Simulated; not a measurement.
A trial structure of Si₅W was built thus: random cell by space group and Wyckoff sites (P6/mmm, No. 191). Its size is a rough estimate.

```xyz
6
Lattice="3.8091 0.0000 0.0000 -1.9045 3.2988 0.0000 0.0000 0.0000 7.7140" Properties=species:S:1:pos:R:3 pbc="T T T"
Si    0.0000    2.1992    5.6449
Si    0.0000    2.1992    2.0691
Si    1.9045    1.0996    2.0691
Si    1.9045    1.0996    5.6449
Si    0.0000    0.0000    0.0000
W     0.0000    0.0000    3.8570
```

These are results of DFT PBE, scalar-relativistic, plane waves, PAW, not measurements. Cutoff 420 eV, Gaussian smearing, Γ-centred meshes. Cell and atoms relax first on a coarse mesh and then on a finer one. In between, the cell is made exact in the group found at 0.06 Å. In metals the finer mesh still leaves noise of several meV/atom or more. The steps can't lower the symmetry of their start. No spin polarisation.

A guess keeps its type if space group and coordination stay and the shape of the cell changes little (axis ratios within about 15 %, angles within 6°); the volume may change.

Problem. Does it keep its structure type, or change into something else?

Solution. It doesn't keep its type. The symmetry stays P6/mmm (No. 191). The volume per atom shrinks by 11.0 %, from 16.2 to 14.4 Å³. The shortest distance goes from 2.20 Å (Si–Si) to 2.46 Å (Si–Si). The ratio c/a of the conventional cell changes by a factor of 0.55. Counting neighbours within 15 % of an atom's shortest distance, the start has Si 3/12, W 12 and the end Si 2/5, W 14. In detail, at the end Si on a site of symmetry 3m has 5 Si at 2.46–2.58 Å, 3 W at 2.86 Å and 3 Si at 2.87 Å; around Si on a site of symmetry 6/mmm lie 2 W at 2.49 Å and 12 Si at 2.87 Å; around W lie 2 Si at 2.49 Å and 12 Si at 2.86 Å.

```
Si W
1.0
     4.47232    0.00000    0.00000
    -2.23616    3.87314    0.00000
     0.00000    0.00000    4.97753
Si W
5 1
Cartesian
  0.0000 2.5821 3.7185
  0.0000 2.5821 1.2591
  2.2362 1.2910 1.2591
  2.2362 1.2910 3.7185
  0.0000 0.0000 0.0000
  0.0000 0.0000 2.4888
```

Formation energies are uncorrected and refer to the elements' standard structures at the same level.

Problem. At what energy does it end?

Solution. +0.38 eV/atom. The separate elements lie lower, so it is unstable against them.

The last run used a 12×12×8 mesh (in the run's order of axes) for its 6-atom cell and Gaussian smearing of 0.10 eV. These runs have no spin–orbit coupling, which can matter for W. A structure relaxed within its symmetry needn't be a true minimum. Another cell of Si5W relaxed alike, in P-62m, lies 142 meV/atom lower, so this cell isn't the stable form at this level.

In counts of neighbours, a slash parts the counts of unlike sites.

Wall times with 6 atoms in the input, where recorded: PBE single point, 4.4 s; PBE cell relaxation (4 runs), 25 s to 3 min each. They ran on one thread of Intel Xeon at 2.5 GHz (Skylake/Cascade Lake). Launch command: `dft run input.yaml --threads 1 --pin off --max-ram 2560MiB --backend cpu --events-out ev --progress --plain --runs-dir out`. The times give a sense of scale, and aren't a controlled comparison. The hosts were shared, so the times are rough. The program was a development build.
